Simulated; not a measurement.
This guess for Ho₄Pt is about to be relaxed.

```yaml
crystal:
  lattice:
    - [5.20589, 0.00000, 0.00000]
    - [0.00000, 5.20589, 0.00000]
    - [0.00000, 0.00000, 5.20589]
  atoms:
    - { symbol: Ho, position: [0.24378, 0.75622, 0.75622] }
    - { symbol: Ho, position: [0.75622, 0.24378, 0.75622] }
    - { symbol: Ho, position: [0.75622, 0.75622, 0.24378] }
    - { symbol: Ho, position: [0.24378, 0.24378, 0.24378] }
    - { symbol: Pt, position: [0.00000, 0.00000, 0.00000] }
```

Method: DFT PBE, scalar-relativistic, plane waves, PAW, and for the lanthanide a 4f-in-core norm-conserving potential. Cutoff 690 eV, Gaussian smearing, Γ-centred meshes. Cell and atoms relax first on a coarse mesh and then on a finer one. In between, the cell is made exact in the group found at 0.06 Å. In metals the finer mesh still leaves noise of several meV/atom or more. The steps can't lower the symmetry of their start. No spin polarisation.

A guess keeps its type if space group and coordination stay and the shape of the cell changes little (axis ratios within about 15 %, angles within 6°); the volume may change.

Problem. Does this structure survive the relaxation?

Solution. It keeps its type. The symmetry stays P-43m (No. 215). The volume per atom grows by 16.2 %, from 28.2 to 32.8 Å³. The shortest distance goes from 2.20 Å (Ho–Pt) to 2.63 Å (Ho–Pt). Counting neighbours within 15 % of an atom's shortest distance, the start has Ho 1, Pt 4 and the end Ho 1, Pt 4.

The last run used an 8×8×8 mesh for its 5-atom cell and Gaussian smearing of 0.10 eV. These runs have no spin–orbit coupling, which can matter for Pt. The cell is a metal run without spin; a magnetic state may lie lower. Symmetry constrained the relaxation, so the result can be a saddle point. Another cell of Ho4Pt relaxed alike, in Im-3m, lies 145 meV/atom lower, so this cell isn't the stable form at this level.

The lanthanide is trivalent by construction, without f bands, f moments or other valences.

Wall-clock times with 5 atoms in the input, where recorded: PBE single point, 16 s; PBE cell relaxation (3 runs), 2.1 to 5.5 min each. They ran on one thread of Arm Neoverse N1. Launch command: `dft run input.yaml --threads 1 --pin off --max-ram 2560MiB --backend cpu --events-out ev --progress --plain --runs-dir out`. Each time covers all that its run computed. The hosts were shared with other jobs. The program was a development build.
